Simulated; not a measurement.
All numbers below come from an electronic-structure code, DFT PBE, scalar-relativistic, plane waves, PAW. All cells share a 420 eV cutoff and Γ-centred k meshes spaced at most about 0.3 Å⁻¹ (2π included). No spin polarisation.

Temperature and zero-point effects are left out.

Question: Order these relaxed structures of MgZn₃O₄ by energy, lowest first, with the energy over the lowest of them.
A.

```cif
data_structure
_symmetry_space_group_name_H-M 'P-4m2'
_symmetry_Int_Tables_number 115
_cell_length_a 3.2737
_cell_length_b 3.2737
_cell_length_c 9.1662
_cell_angle_alpha 90.000
_cell_angle_beta 90.000
_cell_angle_gamma 90.000
_cell_volume 98.24
loop_
_atom_site_label
_atom_site_type_symbol
_atom_site_symmetry_multiplicity
_atom_site_Wyckoff_symbol
_atom_site_fract_x
_atom_site_fract_y
_atom_site_fract_z
_atom_site_occupancy
Mg1 Mg 1 b 0.50000 0.50000 0.00000 1
Zn1 Zn 2 e 0.00000 0.00000 0.75113 1
Zn2 Zn 1 c 0.50000 0.50000 0.50000 1
O1 O 2 g 0.50000 0.00000 0.87742 1
O2 O 2 g 0.50000 0.00000 0.37457 1
```

B.

```cif
data_structure
_symmetry_space_group_name_H-M 'Pm-3m'
_symmetry_Int_Tables_number 221
_cell_length_a 4.3133
_cell_length_b 4.3133
_cell_length_c 4.3133
_cell_angle_alpha 90.000
_cell_angle_beta 90.000
_cell_angle_gamma 90.000
_cell_volume 80.25
loop_
_atom_site_label
_atom_site_type_symbol
_atom_site_symmetry_multiplicity
_atom_site_Wyckoff_symbol
_atom_site_fract_x
_atom_site_fract_y
_atom_site_fract_z
_atom_site_occupancy
Mg1 Mg 1 a 0.00000 0.00000 0.00000 1
Zn1 Zn 3 c 0.50000 0.00000 0.50000 1
O1 O 3 d 0.00000 0.50000 0.00000 1
O2 O 1 b 0.50000 0.50000 0.50000 1
```

Answer: A (0 meV/atom), B (85 meV/atom). Forms: A P-4m2; B Pm-3m. Counting O atoms around Mg and Zn (those within 1.25 times the shortest such distance or 1.15 times the sum of covalent radii): A has Mg 4, Zn 4; B has Mg 6, Zn 6. Both come from invented guesses. Shaken at random and relaxed again, A came back.

Cells without such a test can be saddle points. Some candidate types were left out of the draw beforehand, so a known form may be missing.
